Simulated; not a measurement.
**Structure search: one Cd4Te3O candidate**

The calculation used DFT PBE, scalar-relativistic, plane waves, PAW. Cutoff 420 eV, Gaussian smearing, Γ-centred meshes. Cell and atoms relax first on a coarse mesh, the cell is then made exact in the group found at 0.06 to 0.08 Å, and last on a converged mesh; the steps can't lower the symmetry of their start. No spin polarisation.

The guess for Cd4Te3O was proposed by analogy with related compounds (P-4m2, No. 115). Its size is a guess.

```yaml
crystal:
  lattice:
    - [4.20000, 0.00000, 0.00000]
    - [0.00000, 4.20000, 0.00000]
    - [0.00000, 0.00000, 11.80000]
  atoms:
    - { symbol: Cd, position: [0.00000, 0.50000, 0.09500] }
    - { symbol: Cd, position: [0.50000, 0.00000, 0.90500] }
    - { symbol: Cd, position: [0.00000, 0.50000, 0.62500] }
    - { symbol: Cd, position: [0.50000, 0.00000, 0.37500] }
    - { symbol: Te, position: [0.00000, 0.00000, 0.50000] }
    - { symbol: Te, position: [0.50000, 0.50000, 0.25000] }
    - { symbol: Te, position: [0.50000, 0.50000, 0.75000] }
    - { symbol: O, position: [0.00000, 0.00000, 0.00000] }
```

Energies over the elements count from the elements' standard structures at the same level (O₂ as a molecule), with no fitted energy shifts.

Problem. What does it relax into?

Solution. The symmetry stays P-4m2 (No. 115). The volume per atom grows by 14.7 %, from 26.0 to 29.8 Å³. The shortest distance goes from 2.38 Å (Cd–O) to 2.35 Å (Cd–O). Conventional cell: a = 4.468 Å, c = 11.961 Å. Around Cd on its first site lie 2 O at 2.35 Å and 2 Te at 2.84 Å; Cd on its second site is surrounded by 4 Te at 2.83–2.84 Å; around Te on a site of symmetry -4m2 lie 4 Cd at 2.84 Å; Te on a site of symmetry 2mm is surrounded by 4 Cd at 2.83–2.84 Å; O is surrounded by 4 Cd at 2.35 Å.

```yaml
crystal:
  lattice:
    - [4.46775, 0.00000, 0.00000]
    - [0.00000, 4.46775, 0.00000]
    - [0.00000, 0.00000, 11.96112]
  atoms:
    - { symbol: Cd, position: [0.00000, 0.50000, 0.06161] }
    - { symbol: Cd, position: [0.50000, 0.00000, 0.93839] }
    - { symbol: Cd, position: [0.00000, 0.50000, 0.64623] }
    - { symbol: Cd, position: [0.50000, 0.00000, 0.35377] }
    - { symbol: Te, position: [0.00000, 0.00000, 0.50000] }
    - { symbol: Te, position: [0.50000, 0.50000, 0.20862] }
    - { symbol: Te, position: [0.50000, 0.50000, 0.79138] }
    - { symbol: O, position: [0.00000, 0.00000, 0.00000] }
```

Problem. Give its energy and gap.

Solution.

| Property | Result |
| --- | --- |
| Energy over the elements | −0.491 eV/atom |
| Gap on the 8×8×4 mesh of the 8-atom cell | 0.14 eV |

The last run used Gaussian smearing of 0.01 eV. Spin–orbit coupling, which can matter for Te, is left out. Kohn–Sham gaps at this level usually fall short of measured ones. The missing spin–orbit coupling can work the other way here. The reference form of Te is held partly by dispersion forces, which this level lacks. Small gaps are read on the mesh alone, and bands can cross between its points. A structure relaxed within its symmetry needn't be a true minimum. Another cell of the same search, in I-42m, lies 39 meV/atom lower, so this cell isn't the stable form at this level.

Timing: 4 of the runs behind this (PBE cell relaxation; inputs of 8 atoms) took 42 s to 12 min of wall time each, on one thread of Intel Xeon at 2.5 GHz (Skylake/Cascade Lake). Launch command: `dft run input.yaml --threads 1 --pin off --max-ram 2560MiB --backend cpu --events-out ev --progress --plain --runs-dir out`. The hosts were shared, so the times are rough. The program was a development build.
